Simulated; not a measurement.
The calculation used DFT PBE, scalar-relativistic, plane waves, PAW. Settings: cutoff 420 eV, Γ-centred meshes spaced at most about 0.3 Å⁻¹, and about 0.25 Å⁻¹ or finer for metals (2π included), Gaussian smearing. No spin polarisation.

These are static total energies at zero pressure.

Two relaxed structures of Y₃C₂:

1.

Space group P-62m (No. 189). a = 6.312 Å, b = 6.312 Å, c = 3.249 Å, α = 90.00°, β = 90.00°, γ = 120.00°
```tsv
atom	site	symmetry	x	y	z
Y	3g	m2m	0.4079	0.4079	0.5000
C	2c	-6..	0.3333	0.6667	0.0000
```

2.

Space group Pn-3m:1 (No. 224). a = 5.930 Å, b = 5.930 Å, c = 5.930 Å, α = 90.00°, β = 90.00°, γ = 90.00°
| atom | site | symmetry | x | y | z |
| --- | --- | --- | --- | --- | --- |
| Y | 6d | -42.m | 0.0000 | 0.5000 | 0.5000 |
| C | 4b | .-3m | 0.2500 | 0.2500 | 0.2500 |

Task: Which form is favoured at zero pressure, and by what margin per atom?

Result: Cell 1 is lower, by 0.31 eV/atom. Cell 1 has space group P-62m (No. 189), 22.4 Å³/atom and no gap on its mesh; cell 2 has space group Pn-3m (No. 224), 20.9 Å³/atom and no gap. The lower one is the more open, so pressure narrows the difference. Even the lower one lies +0.08 eV/atom against the reference forms of the elements (uncorrected), so neither is stable at this level. In cell 1, Y has 4 C at 2.51 Å; C is surrounded by 6 Y at 2.51 Å. In cell 2, Y is surrounded by 4 C at 2.57 Å and 4 Y at 2.97 Å; C has 6 Y at 2.57 Å. Both come from invented guesses. The lowest form computed isn't among them: it has space group P-3m1 (No. 164), 21.1 Å³/atom and lies 0.39 eV/atom below the best shown.

Cells relaxed within their symmetry can be saddle points. Some structure types and database cells were kept out of the candidates from the start, so a known form may be missing.
